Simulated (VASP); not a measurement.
Set up this calculation in VASP 6.6.1, as the native input.

- Task: single point
- Functional: TPSS
- Dispersion: D4
- Potentials or basis: VASP PAW PBE potentials, release 64 (K_sv, I)
- Cutoff: 520 eV
- k mesh: 1 × 1 × 1
- Occupations: gaussian, width 0.01 eV
- Spin: no spin polarisation
- Further INCAR settings: ALGO = Normal; EDIFF = 1e-06

The structure of KI (Potassium Iodide) lies in POSCAR:

```
KI
1.0
    9.0000000000      0.0000000000      0.0000000000
    0.0000000000      9.0000000000      0.0000000000
    0.0000000000      0.0000000000     13.0000000000
K I
1 1
Direct
    0.5014444400      0.5023333300      0.3853906200
    0.5014444400      0.5023333300      0.6198401500
```

The input as run:

INCAR

```
SYSTEM = KI
PREC = Accurate ; ENCUT = 520
EDIFF = 1E-6 ; ISMEAR = 0
SIGMA = 0.01 ; LREAL = .False.
LASPH = .True. ; NELM = 80
ALGO = Normal ; ISIF = 2
LWAVE = .False. ; LCHARG = .False.
METAGGA = TPSS ; LMIXTAU = .True.
IVDW = 13
```

KPOINTS

```
regular mesh
0
Gamma
  1 1 1
  0 0 0
```

Potentials or basis: VASP PAW PBE potentials, release 64 (K_sv, I).

Command:

```console
$ cat potpaw_PBE.64/K_sv/POTCAR potpaw_PBE.64/I/POTCAR > POTCAR
$ mpirun -np 1 vasp_gam > vasp.out
```

It gave:

- Largest force: 0.058 eV/Å
- Gap between the frontier levels: 2.59 eV
- Dispersion energy per atom: -0.019 eV

Caveat: the PAW data sets were made with another functional, which shifts forces and pressure a little; spin-orbit coupling is left out, which moves the levels of the heavy elements.

Run time: 6 min on 1 thread of Intel(R) Xeon(R) Platinum 8488C (Sapphire Rapids), on a shared host, peak memory 1 GiB.
